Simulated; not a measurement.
This Zr2S structure is the end of a relaxation. The cell was found from a structure generator's guess, not taken from experiment.

Level of theory: DFT PBE, scalar-relativistic, plane waves, PAW. Cutoff 420 eV, Γ-centred mesh, Gaussian smearing, no spin polarisation.

```
CELL_PARAMETERS angstrom
3.24567 0.00000 0.00000
-1.62284 2.81083 0.00000
0.00000 0.00000 7.80642
ATOMIC_POSITIONS crystal
Zr 0.00000 0.00000 0.69892
Zr 0.00000 0.00000 0.30108
S 0.00000 0.00000 0.00000
```

Formation energies are uncorrected and refer to the elements' standard structures at the same level.

(1) Find its symmetry and describe it.

(2) How far does it lie from the elements in energy?

(3) Is it a metal?

Answers

(1) P6/mmm (No. 191). Conventional cell: a = 3.246 Å, c = 7.806 Å. Around Zr lie 1 S at 2.35 Å and 7 Zr at 3.11–3.25 Å; around S lie 2 Zr at 2.35 Å.

(2) +0.01 eV/atom. The formation energy is too near zero to say whether this cell lies below the elements.

(3) Yes, bands cross the Fermi level on the 18×18×6 mesh.

The last run used an 18×18×6 mesh (in the run's order of axes) for its 3-atom cell and Gaussian smearing of 0.10 eV. The k mesh leaves some 4 meV/atom of noise in the energy of each metallic cell. The reference form of S is held partly by dispersion forces, which this level lacks. A structure relaxed within its symmetry needn't be a true minimum. Another cell of Zr2S relaxed alike, in P-3m1, lies 1.11 eV/atom lower, so this cell isn't the stable form at this level.

Wall time of the runs with 3 atoms in the input, where recorded: PBE single point (2 runs), 1.5 to 4.5 s each; PBE cell relaxation (3 runs), 12 s to 1.9 min each. They ran on one thread of Arm Neoverse V2. Launch command: `dft run input.yaml --threads 1 --pin off --max-ram 2560MiB --backend cpu --events-out ev --progress --plain --runs-dir out`. Each time covers all that its run computed. The hosts were shared, so the times are rough. The program was a development build.
